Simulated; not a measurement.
## TePb: modes against the lattice constant

Method: DFT LDA, scalar-relativistic, plane waves, PAW. Settings: 420 eV plane-wave cutoff, Γ-centred 10×10×10 mesh, fixed occupations. No spin polarisation. Phonons by linear response, acoustic sum rule imposed.

The cell is fixed (symmetry leaves no force on the atoms) and stands under 4.7 GPa:
```xyz
2
Lattice="0.0000 3.1063 3.1063 3.1063 0.0000 3.1063 3.1063 3.1063 0.0000" Properties=species:S:1:pos:R:3 pbc="T T T"
Pb    0.0000    0.0000    0.0000
Te    3.1063    3.1063    3.1063
```

The cell is the ideal cubic rocksalt prototype. Spin–orbit coupling is left out, which matters for heavy elements. The run warned that the force constants aren't converged on this k mesh, so the frequencies and all that is formed from them are rough. The bands were filled as in an insulator; under compression the gap may have closed between mesh points.

How do the optical zone-centre modes (counted from the lowest optical one, degenerate ones once; i marks imaginary ones; without the LO field) change over a = 6.213 and 6.360 Å?

Answers

```csv
a (Å),6.213,6.360
pressure (GPa),4.7,0.5
gap on the mesh (eV),0.37,0.55
mode 1 (cm⁻¹),73,49
```

Cost: 2 runs of about 2.4 core-minutes in all, on Intel Xeon 6975P-C (Granite Rapids) (shared hosts).